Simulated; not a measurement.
A free-standing 2H monolayer of TiTe₂ at its r2SCAN geometry, run at 3 levels of theory. No magnetic order. The prototype was imposed, so other structures may be more stable.

The HSE06+SOC input:
```yaml
crystal:
  lattice:
    - [3.7673810846, 0.0, 0.0]
    - [-1.8836905423, 3.262647725, 0.0]
    - [0.0, 0.0, 31.5739865632]
  atoms:
    - { symbol: Ti, position: [0.3333333333, 0.6666666667, 0.2850447783] }
    - { symbol: Te, position: [0.6666666667, 0.3333333333, 0.3408505278] }
    - { symbol: Te, position: [0.6666666667, 0.3333333333, 0.2292390288] }
  periodic: [true, true, false]
kpoints:
  mp_grid: { grid: [6, 6, 1] }
  band_path:
    path:
      - [0.0, 0.0, 0.0]
      - [0.5, 0.0, 0.0]
      - [0.3333333333, 0.3333333333, 0.0]
      - [0.0, 0.421875, 0.0]
    npoints: 1
hamiltonian:
  xc: hse06
scf:
  occupations: { method: fermi_dirac, width: 0.02 }
  n_extra_bands: 8
magnetization:
  noncollinear: true
  spin_orbit: true
output:
  eigenvalues: true
  write_density: true
  write_potential: true
  elf: true
  volumetric_format: npy
```

Main results, then, where recorded, the levels near the gap in eV from the Fermi energy (columns number the bands from 0), one row a point of the path (Γ, M, K, Γ–M (0.84)):
```
Crystal: 3 atoms, lattice volume = 388.096 Å³
Symmetry: 12 space group operations + 12 with time reversal
Magnetic group: BNS 187.210 (UNI 1440)
```
```
Basis set: ecut = 420 eV, 7617 PW (Γ)
k-points: 7 of 36 (time reversal used)
SCF 1 stopped early in 9 iterations: F = -16466.847563 eV  dr2 = 8.98e-7
Exchange kernel: α = 0.2500, screened, ω = 0.2079 Å⁻¹, Wigner–Seitz truncation, v(0) = 1046.5794 eV·Å³, q-mesh 6×6×1
SCF 2 stopped early in 9 iterations: F = -16465.548708 eV  dr2 = 1.91e-5
hybrid outer 1: dexx = +2.444e-2 eV, tail = 1.98e-4 eV
SCF 3 converged in 6 iterations: F = -16465.548354 eV  dr2 = 3.09e-8
hybrid outer 2: dexx = +1.415e-5 eV, tail = 1.22e-7 eV, Δε = 3.74e-3 eV
Free energy (F): -16465.548354 eV
Fermi energy:    -5.345838 eV
```
```tsv
band_38	band_39	band_40	band_41	band_42	band_43	band_44	band_45	band_46	band_47	band_48	band_49
-1.074	-1.074	-0.783	-0.783	-0.445	-0.445	1.519	1.519	2.668	2.668	3.179	3.179
-1.951	-1.951	-1.342	-1.342	-0.767	-0.767	0.467	0.467	2.166	2.166	2.673	2.673
-3.514	-3.044	-2.854	-2.787	-1.236	-1.232	1.149	1.320	2.220	2.226	2.475	2.570
-1.891	-1.891	-1.340	-1.340	-0.775	-0.775	0.478	0.478	2.191	2.191	2.670	2.670
```

With HSE06+SOC the valence top lies at Γ and the conduction bottom at M, 0.91 eV higher; the smallest vertical gap, at M, is 1.23 eV.

PBE0. Against the first input these blocks differ (the band path and keys that only write files left aside):
```yaml
hamiltonian:
  xc: pbe0
scf:
  occupations: { method: fixed }
  n_extra_bands: 4
output:
  forces: true
  stress: true
  eigenvalues: true
```
(magnetization left out)

```
Basis set: ecut = 420 eV, 7617 PW (Γ)
k-points: 7 of 36 (time reversal used)
SCF 1 stopped early in 9 iterations: F = -16461.337688 eV  dr2 = 1.79e-7
Exchange kernel: α = 0.2500, full range, Wigner–Seitz truncation, v(0) = 19618.4991 eV·Å³, q-mesh 6×6×1
SCF 2 stopped early in 8 iterations: F = -16468.401984 eV  dr2 = 1.41e-5
hybrid outer 1: dexx = +4.073e-2 eV, tail = 2.16e-4 eV
SCF 3 converged in 11 iterations: F = -16468.401797 eV  dr2 = 4.26e-11
hybrid outer 2: dexx = +1.191e-5 eV, tail = 7.32e-8 eV, Δε = 6.92e-3 eV, ΔF = 4.20e-3 eV/Å
SCF 4 converged in 4 iterations: F = -16468.401797 eV  dr2 = 3.75e-11
hybrid outer 3: dexx = +5.758e-9 eV, tail = 1.38e-10 eV, Δε = 1.32e-4 eV, ΔF = 3.08e-4 eV/Å
Free energy (F): -16468.401797 eV
Fermi energy:    -6.313298 eV
--- Forces (eV/Å), atoms counted from 1 ---
  atom   1  Ti      0.00000      0.00000      0.00000
  atom   2  Te      0.00000      0.00000    -0.24733
  atom   3  Te      0.00000      0.00000      0.24733
--- 2D stress c σ (N/m, compression-positive) ---
       -0.546271       0.000000       0.000000
        0.000000      -0.546271       0.000000
        0.000000       0.000000       0.000000
  P = ½ c Tr σ = -0.5463 N/m
```
```tsv
band_19	band_20	band_21	band_22	band_23	band_24
-0.626	0.000	0.000	2.831	4.245	4.245
-1.408	-0.589	-0.298	1.744	3.488	4.005
-2.524	-2.446	-0.664	2.555	3.559	3.809
-1.344	-0.586	-0.307	1.756	3.512	4.001
```

The PBE0 gap is indirect, 1.74 eV (Γ to M), below the direct gap of 2.04 eV at M. The mean in-plane stress at these positions is -0.5 N/m, compression counted positive. (The program warns that its thresholds are loose for a hybrid's stress.)

Q: Another run on the same cell gave
```
Basis set: ecut = 500 eV, 9775 PW (Γ)
k-points: 7 of 36 (time reversal used)
SCF 1 stopped early in 10 iterations: F = -16496.122035 eV  dr2 = 1.54e-7
SCF 2 stopped early in 9 iterations: F = -16494.817608 eV  dr2 = 6.66e-6
hybrid outer 1: dexx = +2.543e-2 eV, tail = 9.92e-5 eV
SCF 3 converged in 6 iterations: F = -16494.817376 eV  dr2 = 2.90e-9
hybrid outer 2: dexx = +4.808e-6 eV, tail = 3.37e-8 eV, Δε = 2.82e-3 eV, ΔF = 3.51e-3 eV/Å
Free energy (F): -16494.817376 eV
Fermi energy:    -6.511363 eV
--- Forces (eV/Å), atoms counted from 1 ---
  atom   1  Ti      0.00000      0.00000      0.00000
  atom   2  Te      0.00000      0.00000    -0.35190
  atom   3  Te      0.00000      0.00000      0.35190
--- 2D stress c σ (N/m, compression-positive) ---
       -0.437757       0.000000       0.000000
        0.000000      -0.437757       0.000000
        0.000000       0.000000       0.000000
  P = ½ c Tr σ = -0.4378 N/m
```
```tsv
band_19	band_20	band_21	band_22	band_23	band_24
-0.579	0.000	0.000	3.109	4.358	4.358
-1.446	-0.587	-0.309	1.973	3.699	4.298
-2.577	-2.466	-0.669	2.754	3.871	3.934
-1.380	-0.583	-0.313	1.986	3.721	4.290
```
Which level of theory gave it?

A: It is r2SCAN0, judged by the exchange loop and the size of the gap (a near hybrid could fit too), on 6×6×1; the blocks that differ from the first input, but for the band path:
```yaml
hamiltonian:
  xc: r2scan0
scf:
  occupations: { method: fixed }
  n_extra_bands: 4
output:
  forces: true
  stress: true
  eigenvalues: true
```
(magnetization left out)
r2SCAN0 gives an indirect gap of 1.97 eV, from Γ to M; the least direct gap is 2.28 eV at M. The mean stress, -0.4 N/m, is small, and the program warns that its thresholds are loose for a hybrid's stress.

Totals of different functionals, or with and without spin-orbit coupling, can't be compared.

Only the levels marked +SOC include spin-orbit coupling.

The meshes of the hybrids are coarse, so their gaps aren't converged to the digits shown.

For some runs the program warns that the potential is rough where the density is thin, which bears on empty states near the vacuum.

Time and hardware: 6 timed runs behind this (inputs of 3 atoms) took 7.6 s to 1.9 min of wall time each (median 20 s), on 2 threads of AMD EPYC 7R13 (Zen 3), plus one NVIDIA H100 GPU for 5 of the runs. Among them: PBE relaxation, 7.6 s on one NVIDIA H100 GPU, with 2 threads; r2SCAN relaxation, 11 s on one NVIDIA H100 GPU, with 2 threads; PBE band structure, 13 s on 2 threads; PBE0 single point, 27 s on one NVIDIA H100 GPU, with 2 threads; r2SCAN0 single point, 68 s on one NVIDIA H100 GPU, with 2 threads. This isn't a like-for-like benchmark. The hosts were shared with other jobs. The program was a development build.
